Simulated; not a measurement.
**HfRu (CsCl type): other levels of theory at one geometry**

An exercise on one series of results from a longer session: the logs are not shown, and one member is left open.

Method: DFT at several levels, plane waves, PAW.

## Starting point

It takes space group Pm-3m (No. 221, cubic). The conventional cell has a = 3.247 Å, b = 3.247 Å, c = 3.247 Å, α = 90.00°, β = 90.00°, γ = 90.00°. Around Hf (site symmetry m-3m) lie 8 Ru at 2.81 Å. Around Ru (site symmetry m-3m) lie 8 Hf at 2.81 Å.

Structure file:

```
CELL_PARAMETERS angstrom
3.24674 0.00000 0.00000
0.00000 3.24674 0.00000
0.00000 0.00000 3.24674
ATOMIC_POSITIONS crystal
Hf 0.00000 0.00000 0.00000
Ru 0.50000 0.50000 0.50000
```

This cell comes from an earlier session at PBE: 17.112 Å³/atom at 0.00 GPa, on a 10×10×10 mesh, a metal on this mesh.

Levels to run: PBE+SOC; r²SCAN; PBEsol; LDA; HSE06. Hardware: 2 threads of Arm Neoverse V1, shared host.

The first run:

Contents of input.yaml:

```yaml
crystal:
  lattice:
    - [3.2467352747, 0.0, 0.0]
    - [0.0, 3.2467352747, 0.0]
    - [0.0, 0.0, 3.2467352747]
  atoms:
    - { symbol: Hf, position: [0.0, 0.0, 0.0] }
    - { symbol: Ru, position: [0.5, 0.5, 0.5] }
basis:
  ecutwfc: 420
  ecutrho_ratio: 4
kpoints:
  mp_grid: { grid: [10, 10, 10] }
hamiltonian:
  xc: pbe
scf:
  occupations: { method: gaussian, width: 0.05 }
output:
  forces: true
  stress: true
  eigenvalues: true
  populations: true
  dos: { projected: true, de: 0.02 }
  write_density: true
  write_potential: true
  elf: true
  volumetric_format: npy
magnetization:
  noncollinear: true
  spin_orbit: true
```

Command:

```bash
$ dft run input.yaml --threads 2 --pin off --max-ram 2662MiB --backend cpu --events-out ev --progress --plain --runs-dir out
```

Among the steps run: PBE+SOC; r²SCAN; PBEsol; LDA; HSE06.

One of the session's tables, all rows but one given; the rest of the session is left out.

| level | pressure (GPa) |
| --- | --- |
| PBE | 0.0 |
| LDA | ? |
| PBEsol | -7.2 |
| PBE+SOC | -0.3 |
| r²SCAN | -3.5 |
| HSE06 | -2.3 |

Q: Estimate the row for LDA from the others.

The run gave: pressure (GPa): -12.2. In the column «pressure (GPa)» it is the lowest.

The pressure runs from -12.2 GPa (LDA) to 0.0 GPa (PBE); a negative pressure means that level wants a smaller cell, a positive one a larger cell. Total energies of different levels have different zeros and can't be compared.

Caveats from the session: Warnings in the runs' records: filled band counts differ across k points, stress scf threshold loose, stress exchange threshold loose.

Wall-clock times with 2 atoms in the input: LDA single point, 2.2 s; PBEsol single point, 3.3 s; r2SCAN single point, 7 s; PBE single point, 12 s; PBE single point with spin-orbit coupling, 20 s; HSE06 single point, 45 s. They ran on 2 threads of Arm Neoverse V1. The times give a sense of scale, and aren't a controlled comparison. The machines were shared with other jobs. The program was a development build.
